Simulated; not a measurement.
# Competing defect configurations in orthorhombic Pca2_1 HfO2, charge 0

Calculated with an electronic-structure code (density functional theory, PAW, plane waves); no spin–orbit coupling unless a column names it. Supercell Hf31BO63, charge 0, a = 10.457 Å, b = 10.035 Å, c = 10.083 Å, α = 90.00°, β = 90.00°, γ = 90.00°, the single k point (¼, ¼, ¼). All starts hold the same atoms, so total energies compare directly. Each was relaxed with PBEsol in a fixed cell; other functionals are single points on PBEsol atoms.

Starts (places in fractions of the cell):
- start 1: B started on a Hf site and an O vacancy, 2.03 Å apart at the start at (0.516, 0.634, 0.624; 0.434, 0.464, 0.555)
- start 2: B started on a Hf site and an O vacancy, 7.00 Å apart at the start at (0.516, 0.634, 0.624; 0.934, 0.964, 0.055)
- start 3: B started on a Hf site and an O vacancy, 2.13 Å apart at the start at (0.516, 0.634, 0.624; 0.684, 0.536, 0.555)
- start 4: B started on a Hf site and an O vacancy, 2.12 Å apart at the start at (0.516, 0.634, 0.624; 0.383, 0.730, 0.750)

Which start is likely to end lowest, and by about how much?

PBEsol: start 4, by 0.58 eV over the next; r²SCAN: start 4, by 0.62 eV over the next.

```tsv
start	PBEsol energy above the lowest (eV)	r²SCAN energy above the lowest (eV)	moment (μB, PBEsol)	nearest atoms at the end (Å)
start 1	0.66	0.74	1.0	O 1.37, O 1.37, O 1.41, Hf 2.61
start 2	0.71	0.82	1.0	O 1.37, O 1.40, O 1.41, Hf 2.80
start 3	0.58	0.62	1.0	O 1.38, O 1.42, O 1.43, O 2.29
start 4	0.00	0.00	1.0	O 1.37, O 1.40, O 1.40, Hf 2.80
```

The functionals agree on the lowest. By r²SCAN the Boltzmann weight of the second against the lowest is about 0.0007 at 1000 K, before site counts and vibrations. By r²SCAN, against the pair started farthest apart (start 2), the nearest (start 1) lies 0.08 eV lower, and the lowest (start 4) binds by 0.82 eV; the far pair isn't yet free of its partner and images. In start 1, start 2, start 4 an atom moved over 1.2 Å, so the end is another structure than the start's name says.

Nearest atoms count from the first placed atom, else from the first vacant site. Each end is a point of small forces, not tested as a minimum, and a lower structure may exist that no start reached.

Wall time of the runs with 95 atoms in the input: r2SCAN single point (4 runs), 9.1 to 9.7 s each; PBEsol relaxation (4 runs), 18 to 25 s each. They ran on one NVIDIA GB200 GPU, with 8 threads of Arm Neoverse V2. Launch command: `dft run in.yaml --threads 8 --pin off --max-ram 118750MiB --runs-dir r --events-out ev --progress --plain --backend cuda --devices 0, --max-vram 170GiB`. The times give a sense of scale, and aren't a controlled comparison. The hosts were shared, and the program was a development build.
